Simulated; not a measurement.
All numbers below come from DFT PBE, scalar-relativistic, plane waves, PAW. All cells share a 420 eV cutoff and Γ-centred k meshes spaced at most about 0.3 Å⁻¹ (about 0.25 or finer for metals, 2π included). No spin polarisation.

Temperature and zero-point effects are left out.

Two forms of Sr₂Ge₂As were relaxed alike.

A.

```
Sr Ge As
1.0
     4.40377    0.00000    0.00000
    -2.20189    3.81378    0.00000
     0.00000    0.00000    9.09866
Sr Ge As
2 2 1
Direct
  0.00000 0.00000 0.74233
  0.00000 0.00000 0.25767
  0.66667 0.33333 0.50000
  0.33333 0.66667 0.00000
  0.66667 0.33333 0.00000
```

B.

```
Sr Ge As
1.0
     4.28149    0.00000    0.00000
    -2.14075    3.70788    0.00000
     0.00000    0.00000    9.44095
Sr Ge As
2 2 1
Direct
  0.33333 0.66667 0.18824
  0.66667 0.33333 0.81176
  0.33333 0.66667 0.55143
  0.66667 0.33333 0.44858
  0.00000 0.00000 0.00000
```

Task: Which would you expect to be lower, and how large is the difference?

Result: B is lower, by 282 meV/atom. A has space group P-6m2 (No. 187), 30.6 Å³/atom and no gap on its mesh; B has space group P-3m1 (No. 164), 30.0 Å³/atom and no gap. Counting As or Ge atoms around Sr (for each partner element, those within 1.25 times its shortest distance or 1.15 times the sum of covalent radii, where it is the nearest in units of that sum or under 1.3), A has Sr 9 and B has Sr 7. Both come from invented guesses.

Cells relaxed within their symmetry can be saddle points.
